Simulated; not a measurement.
Theory: DFT PBE, scalar-relativistic, plane waves, PAW. Settings: cutoff 420 eV, Γ-centred meshes spaced at most about 0.3 Å⁻¹, and about 0.25 Å⁻¹ or finer for metals (2π included), Gaussian smearing. No spin polarisation.

Temperature and zero-point effects are left out.

**Question.** Which of these relaxed structures of Zr₄Sb is the lowest in energy?
A.

```
Zr Sb
1.0
     6.55115    0.00000    0.00000
     0.00000    6.55115    0.00000
     0.00000    0.00000    5.69567
Zr Sb
8 2
Direct
  0.65219 0.84781 0.26979
  0.84781 0.34781 0.26979
  0.15219 0.34781 0.73021
  0.84781 0.65219 0.73021
  0.65219 0.15219 0.73021
  0.34781 0.84781 0.73021
  0.34781 0.15219 0.26979
  0.15219 0.65219 0.26979
  0.50000 0.50000 0.00000
  0.00000 0.00000 0.00000
```

B.

```
Zr Sb
1.0
    -3.50671    3.50671    2.41144
     3.50671   -3.50671    2.41144
     3.50671    3.50671   -2.41144
Zr Sb
4 1
Cartesian
  2.0978 0.0000 2.4114
  1.4089 3.5067 0.0000
  0.0000 2.0978 2.4114
  3.5067 1.4089 0.0000
  0.0000 0.0000 0.0000
```

C.

```
Zr Sb
1.0
     1.66977    0.96404   12.20950
    -1.66977    0.96404   12.20950
     0.00000   -1.92809   12.20950
Zr Sb
4 1
Direct
  0.39742 0.39742 0.39742
  0.79819 0.79819 0.79819
  0.20181 0.20181 0.20181
  0.60258 0.60258 0.60258
  0.00000 0.00000 0.00000
```

**Answer.** A. The next of these, C, lies 119 meV/atom higher. Forms: A P4/nbm; C R-3m; B I4/mmm. Counting Zr atoms around Sb (those within 1.25 times the shortest such distance or 1.15 times the sum of covalent radii; a plus sign parts nearer from farther groups): A has Sb 8; C has Sb 6; B has Sb 8+8. All come from invented guesses.

These runs have no spin–orbit coupling, which can matter for Sb. Cells relaxed within their symmetry can be saddle points. Some types were kept out of the candidates beforehand, so the set may lack a known form.
